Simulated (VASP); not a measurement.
Runs of VASP 6.6.1 on MnBr2. Symmetry: Fm-3m, No. 225, cubic system. Conventional cell: a = 6.687 Å, b = 6.687 Å, c = 6.687 Å, α = 90.00°, β = 90.00°, γ = 90.00°. Mn (site symmetry m-3m) is surrounded by 8 Br at 2.90 Å. Br (site symmetry -43m) has 4 Mn at 2.90 Å as nearest neighbours. The cell comes from a database or a generator and needn't be the stable form of this composition.

```tsv
cell	target pressure	gap on the mesh (eV)	pressure (GPa)	moment (μB)
relaxed to 20 GPa	20 GPa	none	20.0	1.00
relaxed to 5 GPa	5 GPa	1.28	5.0	5.00
relaxed	-	1.45	0.0	5.00
relaxed to 30 GPa	30 GPa	none	29.9	1.00
relaxed to 10 GPa	10 GPa	(a)	10.0	5.00
```

Alike in all rows: task relaxation of cell and atoms; level PBE; potentials or basis VASP PAW PBE potentials, release 64 (Mn_pv, Br); spin collinear, ferromagnetic start; k mesh 5 × 5 × 5; cutoff (eV) 600; smearing fermi-dirac 0.05 eV.

Question: Fill in the values left out.

Answer: (a) 1.03.

Caveats: the cell is relaxed towards a set pressure, so the enthalpy falls and the energy may rise (some runs); an odd mesh through Γ misses points on the zone boundary, where band edges often lie (some runs); the moment fell far below its start of 4 μB, so a state of higher moment may lie lower in energy (some runs); semilocal functionals often make such compounds metallic where correlation or magnetic order opens a gap, which also shifts bond lengths (some runs).

A k mesh can miss the band edges, and the runs leave out spin-orbit coupling on Br.

A gap of «none» marks a metal or a gap under the smearing width.

Time and hardware: 5 timed runs behind this (PBE cell relaxation; inputs of 3 atoms) took 62 s to 4.1 min of wall time each (median 85 s), on one MPI rank of Intel Xeon 6975P-C (Granite Rapids). Launch command: `mpirun -np 1 vasp_std > vasp.out`. The hosts were shared, so the times are rough.
